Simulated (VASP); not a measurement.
# Mn (P6_3/mmc) in VASP: further runs

One crystal, Mn, is run at these levels: PBEsol; tasks: single point, relaxation of cell and atoms.

All numbers are computed with VASP 6.6.1; they aren't measurements. Logs are shortened: lines on timing, memory, paths and dates and some standing lists are left out, and cuts for length are marked.

## Step 1: The structure

The structure is hexagonal, space group P6_3/mmc (No. 194). Conventional cell: a = 2.452 Å, b = 2.452 Å, c = 3.965 Å, α = 90.00°, β = 90.00°, γ = 120.00°. Around Mn (site symmetry -6m2) lie 12 Mn at 2.44 to 2.45 Å.

The cell was built by a generator and needn't be a form met in nature.

## Step 2: Single point, PBEsol

INCAR

```
  ALGO = Fast
  EDIFF = 1E-6
  ENCUT = 520
  GGA = PS
  ISIF = 2
  ISMEAR = 0
  LASPH = T
  LCHARG = T
  LELF = T
  LREAL = F
  LVHAR = T
  LWAVE = F
  NBANDS = 20
  NELM = 100
  PREC = Accurate
  SIGMA = 0.1
```

KPOINTS

```
k-points
0
Gamma
  21 21 10
```

POSCAR

```
Mn
1.0
    2.4516549690     -0.0000002856      0.0000000000
   -1.2258272371      2.1231956273      0.0000000000
    0.0000000000      0.0000000000      3.9648544945
Mn
2
Direct
    0.0000000000      0.0000000000      0.0000000000
    0.3333333333      0.6666666667      0.5000000000
```

Potentials or basis: VASP PAW PBE potentials, release 64 (Mn_pv).

Command:

```console
> cat potpaw_PBE.64/Mn_pv/POTCAR > POTCAR
> mpirun -np 1 vasp_std > vasp.out
```

OUTCAR:

```text
EDIFF = 1E-6
   ENCUT = 520
   GGA = PS
   ISIF = 2
   ISMEAR = 0
   LASPH = T
   LREAL = F
   NELM = 100
   PREC = Accurate

 ion  position               nearest neighbor table
   1  0.000  0.000  0.000-   2 2.44   2 2.44   2 2.44   2 2.44   2 2.44   2 2.44
   2  0.333  0.667  0.500-   1 2.44   1 2.44   1 2.44   1 2.44   1 2.44   1 2.44

  LATTYP: Found a hexagonal cell.
 ALAT       =     2.4516549690
 C/A-ratio  =     1.6172155318

  Lattice vectors:

 A1 = (   2.4516549690,  -0.0000002856,   0.0000000000)
 A2 = (  -1.2258272371,   2.1231956273,   0.0000000000)
 A3 = (   0.0000000000,   0.0000000000,   3.9648544945)

Analysis of symmetry for initial positions (statically):
=====================================================================
 Subroutine PRICEL returns:
 Original cell was already a primitive cell.

 Routine SETGRP: Setting up the symmetry group for a
 hexagonal supercell.

 Subroutine GETGRP returns: Found 24 space group operations
 (whereof 12 operations were pure point group operations)
 out of a pool of 24 trial point group operations.

The static configuration has the point symmetry D_3h.
 The point group associated with its full space group is D_6h.

Analysis of symmetry for dynamics (positions and initial velocities):
=====================================================================
 Subroutine PRICEL returns:
 Original cell was already a primitive cell.

 Routine SETGRP: Setting up the symmetry group for a
 hexagonal supercell.

 Subroutine GETGRP returns: Found 24 space group operations
 (whereof 12 operations were pure point group operations)
 out of a pool of 24 trial point group operations.

The dynamic configuration has the point symmetry D_3h.
 The point group associated with its full space group is D_6h.

 Subroutine INISYM returns: Found 24 space group operations
 (whereof 12 operations are pure point group operations),
 and found     1 'primitive' translations

----------------------------------------------------------------------------------------

                                     Primitive cell

  volume of cell :      20.6384

  direct lattice vectors                    reciprocal lattice vectors
     2.451654969 -0.000000286  0.000000000     0.407887766  0.235494048  0.000000000
    -1.225827237  2.123195627  0.000000000     0.000000055  0.470988191  0.000000000
     0.000000000  0.000000000  3.964854494     0.000000000  0.000000000  0.252216065

  length of vectors
     2.451654969  2.451654969  3.964854494     0.470988191  0.470988191  0.252216065

  position of ions in fractional coordinates (direct lattice)
     0.000000000  0.000000000  0.000000000
     0.333333333  0.666666667  0.500000000

  ion indices of the primitive-cell ions
   primitive index   ion index
                 1           1
                 2           2

----------------------------------------------------------------------------------------

 KPOINTS: k-points

Automatic generation of k-mesh.
 Grid dimensions read from file:
 generate k-points for:   21   21   10

 Generating k-lattice:

  Cartesian coordinates                     Fractional coordinates (reciprocal lattice)
     0.019423227  0.011214002  0.000000000     0.047619048  0.000000000  0.000000000
     0.000000003  0.022428009  0.000000000    -0.000000000  0.047619048  0.000000000
     0.000000000  0.000000000  0.025221607     0.000000000  0.000000000  0.100000000

  Length of vectors
     0.022428009  0.022428009  0.025221607

  Shift w.r.t. Gamma in fractional coordinates (k-lattice)
     0.000000000  0.000000000  0.000000000

 Subroutine IBZKPT returns following result:
 ===========================================

 Found    288 irreducible k-points:

 Following reciprocal coordinates:
            Coordinates               Weight
  0.000000  0.000000  0.000000      1.000000
  0.047619  0.000000  0.000000      6.000000
  0.095238  0.000000  0.000000      6.000000
  0.142857  0.000000  0.000000      6.000000
  0.190476  0.000000  0.000000      6.000000
  0.238095 -0.000000  0.000000      6.000000
[... 16 lines left out ...]
  0.142857  0.095238  0.000000     12.000000
  0.190476  0.095238  0.000000     12.000000
 [... further k-points ...]
   k-points           NKPTS =    288   k-points in BZ     NKDIM =    288   number of bands    NBANDS=     20
   number of dos      NEDOS =    301   number of ions     NIONS =      2
   total plane-waves  NPLWV =   9720
   dimension x,y,z NGX =    18 NGY =   18 NGZ =   30
   dimension x,y,z NGXF=    36 NGYF=   36 NGZF=   60
   ions per type =               2
   NGX,Y,Z   is equivalent  to a cutoff of  12.21, 12.21, 12.58 a.u.
   NGXF,Y,Z  is equivalent  to a cutoff of  24.41, 24.41, 25.16 a.u.
 SYSTEM =  unknown system
   PREC   = accura    normal or accurate (medium, high low for compatibility)
   ISTART =      0    job   : 0-new  1-cont  2-samecut
   ICHARG =      2    charge: 1-file 2-atom 10-const
   ISPIN  =      1    spin polarized calculation?
   LNONCOLLINEAR =      F non collinear calculations
   LSORBIT =      F    spin-orbit coupling
   LASPH  =      T    aspherical Exc in radial PAW
   ENCUT  =  520.0 eV  38.22 Ry    6.18 a.u.   4.56  4.56  7.37*2*pi/ulx,y,z
   NELM   =    100;   NELMIN=  2; NELMDL= -5     # of ELM steps
   EDIFF  = 0.1E-05   stopping-criterion for ELM
   LREAL  =      F    real-space projection
   EDIFFG = 0.1E-04   stopping-criterion for IOM
   NSW    =      0    number of steps for IOM
   IBRION =     -1    ionic relax: 0-MD 1-quasi-New 2-CG
   NFREE  =      0    steps in history (QN), initial steepest desc. (CG)
   ISIF   =      2    stress and relaxation
   ISYM   =      2    0-nonsym 1-usesym 2-fastsym
   POTIM  = 0.5000    time-step for ionic-motion
   TEBEG  =    0.0;   TEEND  =   0.0 temperature during run
   PSTRESS=    0.0 pullay stress
   NELECT =      26.0000    total number of electrons
   NUPDOWN=      -1.0000    fix difference up-down
   EMIN   =  10.00;   EMAX   =-10.00  energy-range for DOS
   EFERMI =   0.00;   METHOD = LEGACY
   ISMEAR =     0;   SIGMA  =   0.10  broadening in eV -4-tet -1-fermi 0-gaus
   EFERMI_NEDOS =   21; number of points for ismear=-14 and -15
   IALGO  =     68    algorithm
   IMIX   =      4    mixing-type and parameters
     AMIX     =   0.40;   BMIX     =  1.00
     AMIX_MAG =   1.60;   BMIX_MAG =  1.00
  volume/ion in A,a.u.               =      10.32        69.64
  Fermi-wavevector in a.u.,A,eV,Ry     =   1.768101  3.341227 42.534280  3.126181
  Thomas-Fermi vector in A             =   2.835355
   LORBIT       =      0    0 simple, 1 ext, 2 COOP (PROOUT), +10 PAW based schemes
   GGA     = PS    functional components
   LHFCALC =     F    Hartree Fock is set to
   AEXX    =    0.0000 exact exchange contribution
   IVDW    =     0    specifies the selected vdW correction
   LEPSILON=     F    determine dielectric tensor
   LRPA    =     F    only Hartree local field effects (RPA)
 non-spin polarized calculation
 RMM-DIIS sequential band-by-band and
 Gauss-broadening in eV      SIGMA  =   0.10
  energy-cutoff  :      520.00
  volume of cell :       20.64
 maximum number of plane-waves:       574
   NGX =  9   NGY =  9   NGZ = 15

 number of electron      26.0000021 magnetization

 Free energy of the ion-electron system (eV)
  ---------------------------------------------------
  ext. energy  EPLUGINS =         0.00000000
  ---------------------------------------------------
  free energy    TOTEN  =       -19.42159367 eV

  energy without entropy =      -19.40727920  energy(sigma->0) =      -19.41443643

 E-fermi :  10.7770     XC(G=0): -14.4369

 val. band max:       10.7763577678   @ k =   0.4286   0.0952   0.2000
 cond. band min:      10.7818231860   @ k =   0.1429   0.0952   0.2000
 fundamental gap:      0.0054654182
 Fermi energy:        10.7769671355

 k-point     1 :       0.0000    0.0000    0.0000
  band No.  band energies     occupation
      1     -37.4146      2.00000
      2     -36.6491      2.00000
      3     -36.6491      2.00000
      4     -36.5292      2.00000
      5     -36.5292      2.00000
      6     -36.5190      2.00000
[... 12 lines left out ...]
     19      20.5405      0.00000
     20      31.8134      0.00000

 k-point     2 :       0.0476    0.0000    0.0000
  band No.  band energies     occupation
      1     -37.4081      2.00000
      2     -36.6635      2.00000
      3     -36.6537      2.00000
      4     -36.5443      2.00000
      5     -36.5313      2.00000
      6     -36.5214      2.00000
[... 12 lines left out ...]
     19      20.5390      0.00000
     20      31.7015      0.00000

 k-point     3 :       0.0952    0.0000    0.0000
  band No.  band energies     occupation
      1     -37.3887      2.00000
      2     -36.7057      2.00000
      3     -36.6671      2.00000
      4     -36.5879      2.00000
      5     -36.5375      2.00000
      6     -36.5288      2.00000
[... 12 lines left out ...]
     19      20.5364      0.00000
     20      31.1751      0.00000

 k-point     4 :       0.1429    0.0000    0.0000
  band No.  band energies     occupation
      1     -37.3573      2.00000
      2     -36.7720      2.00000
      3     -36.6878      2.00000
      4     -36.6553      2.00000
      5     -36.5475      2.00000
      6     -36.5413      2.00000
[... 12 lines left out ...]
     19      20.5376      0.00000
     20      29.9008      0.00000

 k-point     5 :       0.1905    0.0000    0.0000
  band No.  band energies     occupation
      1     -37.3157      2.00000
      2     -36.8568      2.00000
      3     -36.7396      2.00000
      4     -36.7135      2.00000
      5     -36.5609      2.00000
      6     -36.5588      2.00000
[... 12 lines left out ...]
     19      20.5476      0.00000
     20      28.1539      0.00000
[... 353 lines left out ...]
      6     -36.6465      2.00000
[... 12 lines left out ...]
     19      22.7885      0.00000
     20      23.4610      0.00000

 k-point    22 :       0.0952    0.0952    0.0000
  band No.  band energies     occupation
      1     -37.3391      2.00000
      2     -36.7966      2.00000
      3     -36.7395      2.00000
      4     -36.6568      2.00000
      5     -36.5624      2.00000
      6     -36.5488      2.00000
[... 12 lines left out ...]
     19      20.5466      0.00000
     20      29.6375      0.00000

 k-point    23 :       0.1429    0.0952    0.0000
  band No.  band energies     occupation
      1     -37.2984      2.00000
      2     -36.8686      2.00000
      3     -36.8094      2.00000
      4     -36.6939      2.00000
      5     -36.5819      2.00000
      6     -36.5665      2.00000
[... 12 lines left out ...]
     19      20.5740      0.00000
     20      28.1642      0.00000

 k-point    24 :       0.1905    0.0952    0.0000
  band No.  band energies     occupation
      1     -37.2496      2.00000
      2     -36.9556      2.00000
      3     -36.8838      2.00000
      4     -36.7343      2.00000
      5     -36.6023      2.00000
      6     -36.5894      2.00000
[... 12 lines left out ...]
     19      20.6215      0.00000
     20      26.3687      0.00000

 [... further k-points ...]

------------------------ aborting loop because EDIFF is reached ----------------------------------------

  FORCE on cell =-STRESS in cart. coord.  units (eV):
  Direction    XX          YY          ZZ          XY          YZ          ZX
  --------------------------------------------------------------------------------------
  -------------------------------------------------------------------------------------
  Total       -0.0026136     -0.0026136     -0.0224526     -0.0000000      0.0000000     -0.0000000
  in kB       -0.2028985     -0.2028985     -1.7430150     -0.0000000      0.0000000     -0.0000000
  external PRESSURE =      -0.7162707 kB  Pullay stress =       0.0000000 kB

 VOLUME and BASIS-vectors are now :
 -----------------------------------------------------------------------------
  energy-cutoff  :      520.00
  volume of cell :       20.64
      direct lattice vectors                 reciprocal lattice vectors
     2.451654969 -0.000000286  0.000000000     0.407887766  0.235494048  0.000000000
    -1.225827237  2.123195627  0.000000000     0.000000055  0.470988191  0.000000000
     0.000000000  0.000000000  3.964854494     0.000000000  0.000000000  0.252216065

 POSITION                                       TOTAL-FORCE (eV/Angst)
 -----------------------------------------------------------------------------------
      0.00000      0.00000      0.00000        -0.000000      0.000000      0.000000
      0.00000      1.41546      1.98243         0.000000      0.000000      0.000000
 -----------------------------------------------------------------------------------
    total drift:                                0.000000     -0.000000     -0.000000

  FREE ENERGIE OF THE ION-ELECTRON SYSTEM (eV)
  ---------------------------------------------------
  free  energy   TOTEN  =       -19.4215936662 eV

  energy  without entropy=      -19.4072792004  energy(sigma->0) =      -19.41443643
```

Run time: 49 s. Hardware: 1 thread of AMD EPYC 9R45 (Zen 5), shared host; peak memory 0.17 GiB.

What came out:

| Item | Value |
| --- | --- |
| Free energy | -19.4216 eV |
| Pressure | -0.1 GPa |
| Band gap on the k mesh | none (metal or under the smearing width) |

Levels at points of the mesh, in eV from the Fermi level:
| k point | band 10 | band 11 | band 12 | band 13 | band 14 | band 15 | band 16 | band 17 |
| --- | --- | --- | --- | --- | --- | --- | --- | --- |
| (0.00, 0.00, 0.00) | -1.01 | -1.01 | -0.50 | -0.50 | 0.05 | 0.05 | 0.80 | 1.71 |
| (0.00, 0.00, 0.50) | -1.61 | -1.09 | -1.09 | -1.09 | -1.09 | 1.26 | 1.26 | 1.26 |

Caveat: the PAW data sets were made with another functional, which shifts forces and pressure a little; the run has no spin polarisation. Spin polarisation is off, so any magnetic state and its effect on volume and gap are missing.

(Part 1 of 2 ends here.)
